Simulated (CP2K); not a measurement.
# AlGaP2 at PBE/SZV: moving one setting at a time

Aim: start from a run with usual settings and see what each changed setting does to the results.

Program: CP2K 2026.2. Level of theory: PBE/SZV, atoms fixed, no spin polarisation. These are calculated values, not measurements.

## (1) Starting point

It takes space group P-4m2 (No. 115, tetragonal). The conventional cell has a = 3.868 Å, b = 3.868 Å, c = 5.459 Å, α = 90.00°, β = 90.00°, γ = 90.00°. Al (site symmetry -4m2) is surrounded by 4 P at 2.37 Å. Around P (site symmetry 2mm) lie 2 Al at 2.37 Å and 2 Ga at 2.37 Å. Ga (site symmetry -4m2) is surrounded by 4 P at 2.37 Å.

Coordinates:

```
CELL_PARAMETERS angstrom
3.86789 0.00000 0.00000
0.00000 3.86789 0.00000
0.00000 0.00000 5.45868
ATOMIC_POSITIONS crystal
Al 0.00000 0.00000 0.00000
P 0.00000 0.50000 0.24981
Ga 0.50000 0.50000 0.50000
P 0.50000 0.00000 0.75019
```

The structure type (ordered alloy on zincblende lattice) is imposed and need not be the compound's stable one.

## (2) The reference run

A small atomic basis brings errors of its own in gap and pressure, and the grid adds noise to the pressure.

Input file run.inp:

```
&GLOBAL
 PROJECT run
 RUN_TYPE ENERGY_FORCE
 PRINT_LEVEL LOW
&END GLOBAL
&FORCE_EVAL
 METHOD QS
 STRESS_TENSOR ANALYTICAL
 &DFT
  BASIS_SET_FILE_NAME BASIS_MOLOPT
  POTENTIAL_FILE_NAME GTH_POTENTIALS
  &QS
   EXTRAPOLATION USE_GUESS
  &END QS
  &MGRID
   CUTOFF 500
   REL_CUTOFF 50
  &END MGRID
  &XC
   &XC_FUNCTIONAL PBE
   &END XC_FUNCTIONAL
  &END XC
  &KPOINTS
   SCHEME MONKHORST-PACK 5 5 5
   SYMMETRY F
   FULL_GRID F
  &END KPOINTS
  &SCF
   ADDED_MOS 10
   EPS_SCF 1e-6
   MAX_SCF 80
   &DIAGONALIZATION
   &END DIAGONALIZATION
   &MIXING
    METHOD BROYDEN_MIXING
    ALPHA 0.3
   &END MIXING
   &SMEAR
    METHOD FERMI_DIRAC
    ELECTRONIC_TEMPERATURE [K] 232
   &END SMEAR
   &PRINT
    &ITERATION_INFO
    &END ITERATION_INFO
   &END PRINT
  &END SCF
  &PRINT
   &BAND_STRUCTURE
    FILE_NAME bands.bs
    ADDED_MOS 6
    &KPOINT_SET
     UNITS B_VECTOR
     SPECIAL_POINT 0.00000000 0.00000000 0.00000000
     NPOINTS 0
    &END KPOINT_SET
    &KPOINT_SET
     UNITS B_VECTOR
     SPECIAL_POINT 0.00000000 0.50000000 0.00000000
     NPOINTS 0
    &END KPOINT_SET
    &KPOINT_SET
     UNITS B_VECTOR
     SPECIAL_POINT 0.50000000 0.50000000 0.00000000
     NPOINTS 0
    &END KPOINT_SET
    &KPOINT_SET
     UNITS B_VECTOR
     SPECIAL_POINT 0.00000000 0.00000000 0.50000000
     NPOINTS 0
    &END KPOINT_SET
    &KPOINT_SET
     UNITS B_VECTOR
     SPECIAL_POINT 0.00000000 0.50000000 0.50000000
     NPOINTS 0
    &END KPOINT_SET
    &KPOINT_SET
     UNITS B_VECTOR
     SPECIAL_POINT 0.50000000 0.50000000 0.50000000
     NPOINTS 0
    &END KPOINT_SET
    &KPOINT_SET
     UNITS B_VECTOR
     SPECIAL_POINT 0.46354200 0.46354200 0.00000000
     NPOINTS 0
    &END KPOINT_SET
    &KPOINT_SET
     UNITS B_VECTOR
     SPECIAL_POINT 0.00000000 0.00000000 0.05000000
     NPOINTS 0
    &END KPOINT_SET
   &END BAND_STRUCTURE
  &END PRINT
 &END DFT
 &SUBSYS
  &CELL
   A 3.86789189 0.00000000 0.00000000
   B -0.00000000 3.86789189 0.00000000
   C 0.00000000 0.00000000 5.45868127
  &END CELL
  &COORD
   SCALED
   Al 0.00000000 0.00000000 0.00000000
   P -0.00000000 0.50000000 0.24981381
   Ga 0.50000000 0.50000000 0.50000000
   P 0.50000000 -0.00000000 0.75018619
  &END COORD
  &KIND Al
   BASIS_SET SZV-MOLOPT-SR-GTH
   POTENTIAL GTH-PBE
  &END KIND
  &KIND P
   BASIS_SET SZV-MOLOPT-SR-GTH
   POTENTIAL GTH-PBE
  &END KIND
  &KIND Ga
   BASIS_SET SZV-MOLOPT-SR-GTH
   POTENTIAL GTH-PBE
  &END KIND
 &END SUBSYS
 &PRINT
  &STRESS_TENSOR
  &END STRESS_TENSOR
  &FORCES
  &END FORCES
 &END PRINT
&END FORCE_EVAL
```

Run with:

```
$ cp2k.psmp -i run.inp
```

Standard output, shortened:

```text
[...]
 CP2K| version string:                                       CP2K version 2026.2
[...]
                             - Atoms:                                          4
[...]
                             - Spherical basis functions:                     21
[...]
 Number of electrons:                                                         26
[...]
     1 NoMix/Diag. 0.30E+00    0.3     1.41736799       -89.7826270678 -8.98E+01
[...]
    11 Broy./Diag. 0.30E+00    0.3     0.00000092       -89.8360518776 -2.89E-06
  *** SCF run converged in    11 steps ***
[...]
  Overlap energy of the core charge distribution:               0.00000000040143
  Self energy of the core charge distribution:               -135.73753378833823
  Core Hamiltonian energy:                                     37.97598271203390
  Hartree energy:                                              22.38117795916958
  Exchange-correlation energy:                                -14.45567876082118
  Electronic entropic energy:                                  -0.00000000000000
  Fermi energy:                                                 0.25277036469811
  Total energy:                                               -89.83605187755451
  Total energy (extrapolated to T->0):                        -89.83605187755451
[...]
 ENERGY| Total FORCE_EVAL ( QS ) energy [hartree]            -89.836044630381139
 FORCES| Atomic forces [hartree/bohr]
 FORCES|   Atom     x               y               z               |f|
 FORCES|      1  4.00944868E-13  1.17221422E-12 -2.12033015E-09   2.12033051E-09
 FORCES|      2  2.11699180E-10 -1.22087687E-10  3.68531282E-04   3.68531282E-04
 FORCES|      3 -3.14428954E-08 -3.14431096E-08 -4.15476211E-09   4.46607978E-08
 FORCES|      4 -1.21226577E-10  2.12354278E-10 -3.68525009E-04   3.68525009E-04
 FORCES| Sum    -3.13520218E-08 -3.13516708E-08 -2.45279871E-12
 FORCES| Total atomic force                                       4.43382064E-08
 STRESS| Analytical stress tensor [bar]
 STRESS|                        x                   y                   z
 STRESS|      x        6.19934739252E+04   6.04787848235E-03  -2.66504283820E-04
 STRESS|      y        6.04787848235E-03   6.19934360542E+04   2.63893864682E-04
 STRESS|      z       -2.66504283820E-04   2.63893864682E-04   6.22212491646E+04
 STRESS| 1/3 Trace                                             6.20693863814E+04
 STRESS| Determinant                                           2.39127986853E+14
[...]
```

It took 4.7 s on 2 threads of Arm Neoverse V1, shared host; peak memory 0.26 GiB.

Gap 2.79 eV; pressure 6.2 GPa.

## (3) Change: CUTOFF = 120

Edit run.inp of step 2 so:

```diff
@@ -15,3 +15,3 @@
   &MGRID
-   CUTOFF 500
+   CUTOFF 120
    REL_CUTOFF 50
```

Run with:

```
$ cp2k.psmp -i run.inp
```

Standard output, shortened:

```text
[...]
 CP2K| version string:                                       CP2K version 2026.2
[...]
                             - Atoms:                                          4
[...]
                             - Spherical basis functions:                     21
[...]
 Number of electrons:                                                         26
[...]
     1 NoMix/Diag. 0.30E+00    0.2     1.41861744       -89.7812937913 -8.98E+01
[...]
    11 Broy./Diag. 0.30E+00    0.2     0.00000068       -89.8341778322 -1.18E-06
  *** SCF run converged in    11 steps ***
[...]
  Overlap energy of the core charge distribution:               0.00000000040143
  Self energy of the core charge distribution:               -135.73753378833823
  Core Hamiltonian energy:                                     37.97220389449922
  Hartree energy:                                              22.42363177279281
  Exchange-correlation energy:                                -14.49247971153295
  Electronic entropic energy:                                  -0.00000000000000
  Fermi energy:                                                 0.24068212703021
  Total energy:                                               -89.83417783217772
  Total energy (extrapolated to T->0):                        -89.83417783217772
[...]
 ENERGY| Total FORCE_EVAL ( QS ) energy [hartree]            -89.834170275897293
 FORCES| Atomic forces [hartree/bohr]
 FORCES|   Atom     x               y               z               |f|
 FORCES|      1  7.47950799E-12  1.18108077E-11 -2.14409145E-09   2.14413702E-09
 FORCES|      2  1.79071363E-10 -1.61475767E-12 -5.48964956E-04   5.48964956E-04
 FORCES|      3  1.28361961E-11  1.27037923E-11 -3.20598055E-09   3.20603142E-09
 FORCES|      4 -1.54716440E-12  1.78927949E-10  5.48971268E-04   5.48971268E-04
 FORCES| Sum     1.97839903E-10  2.01827791E-10  9.61937636E-10
 FORCES| Total atomic force                                       1.00259618E-09
[...]
```

Run time: 3.5 s. Hardware: 2 threads of Arm Neoverse V1, shared host; peak memory 0.16 GiB.

Against the reference run the gap moves by -0.04 eV and the energy by +12.8 meV/atom.

## (4) Change: XC_FUNCTIONAL = BP

Edit run.inp of step 3 so:

```diff
@@ -15,3 +15,3 @@
   &MGRID
-   CUTOFF 120
+   CUTOFF 500
    REL_CUTOFF 50
@@ -19,3 +19,3 @@
   &XC
-   &XC_FUNCTIONAL PBE
+   &XC_FUNCTIONAL BP
    &END XC_FUNCTIONAL
```

Run with:

```
$ cp2k.psmp -i run.inp
```

Standard output, shortened:

```text
[...]
 CP2K| version string:                                       CP2K version 2026.2
[...]
                             - Atoms:                                          4
[...]
                             - Spherical basis functions:                     21
[...]
 Number of electrons:                                                         26
[...]
     1 NoMix/Diag. 0.30E+00    0.3     1.41955035       -89.9051902845 -8.99E+01
[...]
    12 Broy./Diag. 0.30E+00    0.4     0.00000045       -89.9562734462  6.35E-06
  *** SCF run converged in    12 steps ***
[...]
  Overlap energy of the core charge distribution:               0.00000000040143
  Self energy of the core charge distribution:               -135.73753378833823
  Core Hamiltonian energy:                                     37.98507526766818
  Hartree energy:                                              22.37434702976329
  Exchange-correlation energy:                                -14.57816195569805
  Electronic entropic energy:                                  -0.00000000000000
  Fermi energy:                                                 0.24845203303273
  Total energy:                                               -89.95627344620338
  Total energy (extrapolated to T->0):                        -89.95627344620338
[...]
 ENERGY| Total FORCE_EVAL ( QS ) energy [hartree]            -89.956270473038131
 FORCES| Atomic forces [hartree/bohr]
 FORCES|   Atom     x               y               z               |f|
 FORCES|      1  3.91589622E-13  1.12722696E-12 -2.10465258E-09   2.10465292E-09
 FORCES|      2  2.10228833E-10 -1.22622460E-10 -2.71433218E-04   2.71433218E-04
 FORCES|      3 -3.17739093E-08 -3.17741220E-08 -4.12854018E-09   4.51245053E-08
 FORCES|      4 -1.21757340E-10  2.10900799E-10  2.71439448E-04   2.71439448E-04
 FORCES| Sum    -3.16850462E-08 -3.16847164E-08 -3.73083541E-12
 FORCES| Total atomic force                                       4.48091890E-08
[...]
```

Wall time 4.9 s (2 threads of Arm Neoverse V1, shared host); peak memory 0.27 GiB.

Totals of another method or basis aren't compared here.

## (5) Change: KPOINTS = 4x4x4

Edit run.inp of step 4 so:

```diff
@@ -19,3 +19,3 @@
   &XC
-   &XC_FUNCTIONAL BP
+   &XC_FUNCTIONAL PBE
    &END XC_FUNCTIONAL
@@ -23,3 +23,3 @@
   &KPOINTS
-   SCHEME MONKHORST-PACK 5 5 5
+   SCHEME MONKHORST-PACK 4 4 4
    SYMMETRY F
```

Run with:

```
$ cp2k.psmp -i run.inp
```

Standard output, shortened:

```text
[...]
 CP2K| version string:                                       CP2K version 2026.2
[...]
                             - Atoms:                                          4
[...]
                             - Spherical basis functions:                     21
[...]
 Number of electrons:                                                         26
[...]
     1 NoMix/Diag. 0.30E+00    0.2     1.40927970       -89.7826270678 -8.98E+01
[...]
    12 Broy./Diag. 0.30E+00    0.3     0.00000036       -89.8389247258  4.85E-06
  *** SCF run converged in    12 steps ***
[...]
  Overlap energy of the core charge distribution:               0.00000000040143
  Self energy of the core charge distribution:               -135.73753378833823
  Core Hamiltonian energy:                                     37.96780802280616
  Hartree energy:                                              22.38462496739084
  Exchange-correlation energy:                                -14.45382392801410
  Electronic entropic energy:                                  -0.00000000000000
  Fermi energy:                                                 0.24556372476553
  Total energy:                                               -89.83892472575390
  Total energy (extrapolated to T->0):                        -89.83892472575390
[...]
 ENERGY| Total FORCE_EVAL ( QS ) energy [hartree]            -89.838921284466267
 FORCES| Atomic forces [hartree/bohr]
 FORCES|   Atom     x               y               z               |f|
 FORCES|      1  9.15409388E-13  1.45552655E-12 -1.46620560E-09   1.46620661E-09
 FORCES|      2  2.11617534E-10 -1.21944564E-10  5.05292179E-04   5.05292179E-04
 FORCES|      3 -3.14391863E-08 -3.14394093E-08 -4.49065178E-09   4.46880840E-08
 FORCES|      4 -1.21069629E-10  2.12267435E-10 -5.05286223E-04   5.05286223E-04
 FORCES| Sum    -3.13477230E-08 -3.13476309E-08 -3.66655165E-13
 FORCES| Total atomic force                                       4.43323099E-08
[...]
```

Wall time 4.2 s (2 threads of Arm Neoverse V1, shared host); peak memory 0.26 GiB.

Against the reference run the gap moves by 0.00 eV and the energy by -19.6 meV/atom.

## (6) Change: ELECTRONIC_TEMPERATURE = 1000

Edit run.inp of step 5 so:

```diff
@@ -23,3 +23,3 @@
   &KPOINTS
-   SCHEME MONKHORST-PACK 4 4 4
+   SCHEME MONKHORST-PACK 5 5 5
    SYMMETRY F
@@ -39,3 +39,3 @@
     METHOD FERMI_DIRAC
-    ELECTRONIC_TEMPERATURE [K] 232
+    ELECTRONIC_TEMPERATURE [K] 1000
    &END SMEAR
```

Run with:

```
$ cp2k.psmp -i run.inp
```

Standard output, shortened:

```text
[...]
 CP2K| version string:                                       CP2K version 2026.2
[...]
                             - Atoms:                                          4
[...]
                             - Spherical basis functions:                     21
[...]
 Number of electrons:                                                         26
[...]
     1 NoMix/Diag. 0.30E+00    0.3     1.41736799       -89.7826270678 -8.98E+01
[...]
    11 Broy./Diag. 0.30E+00    0.3     0.00000092       -89.8360518775 -2.89E-06
  *** SCF run converged in    11 steps ***
[...]
  Overlap energy of the core charge distribution:               0.00000000040143
  Self energy of the core charge distribution:               -135.73753378833823
  Core Hamiltonian energy:                                     37.97598271260336
  Hartree energy:                                              22.38117795887035
  Exchange-correlation energy:                                -14.45567876077660
  Electronic entropic energy:                                  -0.00000000030960
  Fermi energy:                                                 0.23480881106020
  Total energy:                                               -89.83605187754928
  Total energy (extrapolated to T->0):                        -89.83605187739448
[...]
 ENERGY| Total FORCE_EVAL ( QS ) energy [hartree]            -89.836044630403649
 FORCES| Atomic forces [hartree/bohr]
 FORCES|   Atom     x               y               z               |f|
 FORCES|      1  4.01335402E-13  1.17251740E-12 -2.12032912E-09   2.12032948E-09
 FORCES|      2  2.11699849E-10 -1.22086457E-10  3.68531268E-04   3.68531268E-04
 FORCES|      3 -3.14428953E-08 -3.14431112E-08 -4.15476100E-09   4.46607988E-08
 FORCES|      4 -1.21227447E-10  2.12355329E-10 -3.68524995E-04   3.68524995E-04
 FORCES| Sum    -3.13520216E-08 -3.13516698E-08 -2.45207663E-12
 FORCES| Total atomic force                                       4.43382055E-08
[...]
```

Run time: 4.7 s. Hardware: 2 threads of Arm Neoverse V1, shared host; peak memory 0.26 GiB.

Against the reference run the gap moves by 0.00 eV and the energy by 0.0 meV/atom.

## (7) Change: KPOINTS = 7x7x7

Edit run.inp of step 6 so:

```diff
@@ -23,3 +23,3 @@
   &KPOINTS
-   SCHEME MONKHORST-PACK 5 5 5
+   SCHEME MONKHORST-PACK 7 7 7
    SYMMETRY F
@@ -39,3 +39,3 @@
     METHOD FERMI_DIRAC
-    ELECTRONIC_TEMPERATURE [K] 1000
+    ELECTRONIC_TEMPERATURE [K] 232
    &END SMEAR
```

Run with:

```
$ cp2k.psmp -i run.inp
```

Standard output, shortened:

```text
[...]
 CP2K| version string:                                       CP2K version 2026.2
[...]
                             - Atoms:                                          4
[...]
                             - Spherical basis functions:                     21
[...]
 Number of electrons:                                                         26
[...]
     1 NoMix/Diag. 0.30E+00    0.5     1.41545182       -89.7826270678 -8.98E+01
[...]
    11 Broy./Diag. 0.30E+00    0.5     0.00000098       -89.8366319939 -3.45E-06
  *** SCF run converged in    11 steps ***
[...]
  Overlap energy of the core charge distribution:               0.00000000040143
  Self energy of the core charge distribution:               -135.73753378833823
  Core Hamiltonian energy:                                     37.97425974570859
  Hartree energy:                                              22.38189436298391
  Exchange-correlation energy:                                -14.45525231461447
  Electronic entropic energy:                                  -0.00000000000000
  Fermi energy:                                                 0.25585880131081
  Total energy:                                               -89.83663199385877
  Total energy (extrapolated to T->0):                        -89.83663199385877
[...]
 ENERGY| Total FORCE_EVAL ( QS ) energy [hartree]            -89.836624490746829
 FORCES| Atomic forces [hartree/bohr]
 FORCES|   Atom     x               y               z               |f|
 FORCES|      1  5.31922252E-13  1.25424940E-12 -1.93301005E-09   1.93301053E-09
 FORCES|      2  2.11680533E-10 -1.22064947E-10  3.94372678E-04   3.94372678E-04
 FORCES|      3 -3.14417723E-08 -3.14419885E-08 -4.21510533E-09   4.46648721E-08
 FORCES|      4 -1.21203699E-10  2.12337195E-10 -3.94366531E-04   3.94366531E-04
 FORCES| Sum    -3.13507636E-08 -3.13504620E-08 -2.05799153E-12
 FORCES| Total atomic force                                       4.43364618E-08
[...]
```

Wall time 7.4 s (2 threads of Arm Neoverse V1, shared host); peak memory 0.27 GiB.

Against the reference run the gap moves by 0.00 eV and the energy by -3.9 meV/atom.

## (8) Change: CHARGE = 1

Edit run.inp of step 7 so:

```diff
@@ -9,2 +9,3 @@
  &DFT
+  CHARGE 1
   BASIS_SET_FILE_NAME BASIS_MOLOPT
@@ -23,3 +24,3 @@
   &KPOINTS
-   SCHEME MONKHORST-PACK 7 7 7
+   SCHEME MONKHORST-PACK 5 5 5
    SYMMETRY F
```

Run with:

```
$ cp2k.psmp -i run.inp
```

Standard output, shortened:

```text
[...]
 CP2K| version string:                                       CP2K version 2026.2
[...]
                             - Atoms:                                          4
[...]
                             - Spherical basis functions:                     21
[...]
 Number of electrons:                                                         25
[...]
     1 NoMix/Diag. 0.30E+00    0.3     1.44701848       -89.6064502373 -8.96E+01
[...]
    12 Broy./Diag. 0.30E+00    0.3     0.00000013       -89.9876201938 -1.18E-06
  *** SCF run converged in    12 steps ***
[...]
  Overlap energy of the core charge distribution:               0.00000000040143
  Self energy of the core charge distribution:               -135.73753378833823
  Core Hamiltonian energy:                                     37.19334916999080
  Hartree energy:                                              22.59435793404188
  Exchange-correlation energy:                                -14.03771313221848
  Electronic entropic energy:                                  -0.00008037775916
  Fermi energy:                                                 0.13350769250586
  Total energy:                                               -89.98762019382856
  Total energy (extrapolated to T->0):                        -89.98758000494898
[...]
 ENERGY| Total FORCE_EVAL ( QS ) energy [hartree]            -89.987622328056588
 FORCES| Atomic forces [hartree/bohr]
 FORCES|   Atom     x               y               z               |f|
 FORCES|      1  9.32704506E-12  9.53835556E-12  1.19378141E-09   1.19385595E-09
 FORCES|      2  1.88881747E-10 -1.29334119E-10  2.02230653E-03   2.02230653E-03
 FORCES|      3 -3.16006596E-08 -3.16006343E-08  1.13027602E-08   4.60972251E-08
 FORCES|      4 -1.29233444E-10  1.88876536E-10 -2.02231904E-03   2.02231904E-03
 FORCES| Sum    -3.15316842E-08 -3.15315535E-08 -9.34508764E-12
 FORCES| Total atomic force                                       4.45924441E-08
[...]
```

Wall time 4.9 s (2 threads of Arm Neoverse V1, shared host); peak memory 0.26 GiB.

A charged periodic cell is another system, so nothing is compared.

## (9) Results

| change | ends | gap (eV) | energy (meV/atom) | pressure (GPa) | time |
| --- | --- | --- | --- | --- | --- |
| none | converged | 2.79 | 0 | 6.2 | 4.7 s |
| CUTOFF = 120 | converged | -0.04 | +12.8 | -2.0 | 3.5 s |
| XC_FUNCTIONAL = BP | converged | -0.03 | – | +0.6 | 4.9 s |
| KPOINTS = 4x4x4 | converged | 0.00 | -19.6 | -0.1 | 4.2 s |
| ELECTRONIC_TEMPERATURE = 1000 | converged | 0.00 | 0.0 | 0.0 | 4.7 s |
| KPOINTS = 7x7x7 | converged | 0.00 | -3.9 | 0.0 | 7.4 s |
| CHARGE = 1 | converged | – | – | – | 4.9 s |

The first row holds values, the others changes from it. Keys are the program's: temperature in eV (tblite) or K (CP2K), cutoffs in Ry, CUTOFP in Å. Among the numerical settings, KPOINTS = 4x4x4 moves the energy most (-19.6 meV/atom). The changed runs test settings; they are no properties of the crystal.
